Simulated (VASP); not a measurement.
# Nb: self-consistent run

Nb, I4/mmm (no. 139), 1 atom in the cell. HSE06; PAW potentials Nb_sv (PBE set).

What the run is for: stress.

## Input

INCAR.step1:
```
SYSTEM = Nb
ALGO = Normal
EDIFF = 1E-5
ENCUT = 660
GGA = PE
GGA_COMPAT = .False.
ISIF = 2
ISMEAR = 1
KPAR = 2
LASPH = .True.
LCHARG = .False.
LREAL = .False.
LWAVE = .True.
NELM = 120
PREC = Accurate
SIGMA = 0.05
```

INCAR.step2, as INCAR.step1 but for:
```
- EDIFF = 1E-5
- LWAVE = .True.
+ EDIFF = 1E-6
+ HFSCREEN = 0.2
+ ISTART = 1
+ LHFCALC = .True.
+ LWAVE = .False.
+ PRECFOCK = Normal
```

KPOINTS:
```
Automatic mesh
0
Gamma
  8 8 8
  0 0 0
```

POSCAR:
```
Nb
1.0
   -1.6639500000      1.6639500000      1.6805895000
    1.6639500000     -1.6639500000      1.6805895000
    1.6639500000      1.6639500000     -1.6805895000
Nb
1
Direct
    0.0000000000      0.0000000000      0.0000000000
```

Commands (each step's output is kept before the next begins):
```
cat potpaw_PBE.64/Nb_sv/POTCAR > POTCAR
cp INCAR.step1 INCAR
mpirun -np 2 vasp_std > vasp.out
cp INCAR.step2 INCAR
mpirun -np 2 vasp_std > vasp.out
```

## Result

- Pressure (GPa): -8.36
- Gap on the mesh (eV): 0.000
- Fermi level (eV): 10.501

VASP 6.6.1 took 3068 s on 2 cores (AMD EPYC 7R13 (Zen 3)), a shared host.
